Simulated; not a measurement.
BeCl$_{2}$, one cell by several methods

```
Be Cl
1.0
     3.26756    0.00000    0.00000
    -1.63378    2.82979    0.00000
     0.00000    0.00000    6.75981
Be Cl
1 2
Cartesian
  0.0000 0.0000 0.0000
  0.0000 1.8865 1.2567
  1.6338 0.9433 5.5031
```

Atom numbers follow the list: Be1, Cl2, Cl3.

The cell was built from the CdI2 type and relaxed in the same program, and has space group P-3m1; it needn't be a known or the stable phase.

Levels of theory: DFT, PBE, PAW with the program's default frozen-core files, scalar-relativistic; DFT, PBE, all-electron PAW with datasets made for the crystal, scalar-relativistic; DFT, PBE, all-electron LAPW, scalar-relativistic.

For PAW: a Γ-centred 13×13×7 k mesh, Fermi–Dirac smearing of 0.05 eV, cutoff 420 eV, no spin polarisation. The crystal-made all-electron datasets (AE datasets) take a cutoff of 240 eV at this cell. LAPW targets a basis error of 0.5 meV/atom. The runs share mesh, smearing and spin set-up. Plane-wave (PAW) pressures include the program's estimate of the Pulay term.

Stress and pressure are positive in compression.

Levels count from the top of the valence band.

```tsv
quantity	PAW	AE datasets	LAPW
pressure (GPa)	0.00	0.01	0.01
band gap (eV)	5.835	5.837	5.837
highest filled level at M (eV)	-0.388	-0.389	-0.389
lowest empty level at M (eV)	5.855	5.857	5.857
highest filled level at Γ (eV)	-0.120	-0.119	-0.119
lowest empty level at Γ (eV)	6.232	6.233	6.233
highest filled level at K (eV)	-0.833	-0.834	-0.834
lowest empty level at K (eV)	6.918	6.920	6.920
field gradient Vzz at Cl2 (10²¹ V/m²)	-3.53	-3.50	–
```

Cost: 3 timed runs behind this (inputs of 3 atoms) took 16 to 34 s of wall time each, on one thread (processor not recorded). The program was a development build.
